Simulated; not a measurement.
Molecular dynamics on a 1×1×1 supercell (4 atoms) of Rb3Sb (BiF3 type), relaxed with r2SCAN. Forces come from PBEsol: a Langevin thermostat at fixed volume, 2200 K, steps of 1.5 fs. Classical nuclei, no spin polarisation; a few dozen steps show the first response, not equilibrium. The structure comes from a prototype and may be hypothetical.

```yaml
crystal:
  lattice:
    - [0.0, 4.4181594786, 4.4181594786]
    - [4.4181594786, 0.0, 4.4181594786]
    - [4.4181594786, 4.4181594786, 0.0]
  atoms:
    - { symbol: Rb, position: [0.25, 0.25, 0.25] }
    - { symbol: Rb, position: [0.75, 0.75, 0.75] }
    - { symbol: Rb, position: [0.5, 0.5, 0.5] }
    - { symbol: Sb, position: [0.0, 0.0, 0.0] }
kpoints:
  mp_grid: { grid: [4, 4, 4] }
hamiltonian:
  xc: pbesol
scf:
  occupations: { method: fermi_dirac, width: 0.19 }
md:
  ensemble: nvt_langevin
  temperature: 2200
  timestep: 1.5
  n_steps: 20
  initial_velocities: maxwell_boltzmann
  seed: 3127
```

Command: `dft run input.yaml --threads 4 --pin off --max-ram 3686MiB --backend cpu --events-out ev --progress --plain --runs-dir out`. It took 52 s on 4 threads of Arm Neoverse V1, on a shared host, load about 0.8 per core; peak host memory 0.6 GiB.

```csv
step,t (fs),T (K),free energy F from step 0 (meV/atom),kinetic energy (meV/atom),largest force (eV/Å)
0,0,1650,0.0,213.3,0.00
1,1.5,1502,0.1,194.1,0.02
2,3,1182,0.3,152.8,0.04
3,4.5,1193,0.6,154.2,0.05
4,6,1320,1.0,170.7,0.07
5,7.5,1409,1.6,182.1,0.09
6,9,1442,2.3,186.4,0.11
7,10.5,1702,3.2,220.0,0.13
8,12,1823,4.3,235.6,0.15
9,13.5,1807,5.6,233.6,0.17
10,15,2060,7.0,266.2,0.18
11,16.5,2393,8.7,309.3,0.20
12,18,2462,10.7,318.2,0.23
13,19.5,2395,12.9,309.6,0.26
14,21,2417,15.2,312.5,0.29
15,22.5,2451,17.8,316.9,0.31
16,24,2424,20.4,313.3,0.34
17,25.5,2108,23.0,272.4,0.36
18,27,2031,25.6,262.5,0.39
19,28.5,2027,28.5,262.0,0.41
20,30,2173,31.5,280.9,0.43
```

The temperature starts at 1650 K, is lowest at step 2 (1182 K, 3 fs) and ends at 2173 K. The first value is 3/4 of the setting, since velocities are drawn without the motion of the centre of mass and T is counted over all atoms. By the last step the atoms have moved 0.19 Å in the root mean square, the drift of the whole cell taken out, 0.20 Å at most.

Positions (Å) and forces (eV/Å) at step 20:
```
Rb   2.480   2.248   2.161    -0.386  -0.136   0.146
Rb   6.719   6.438   6.601    -0.127   0.362   0.078
Rb   4.474   4.583   4.341     0.149  -0.163  -0.008
Sb  -0.089  -0.020   0.077     0.364  -0.062  -0.216
```
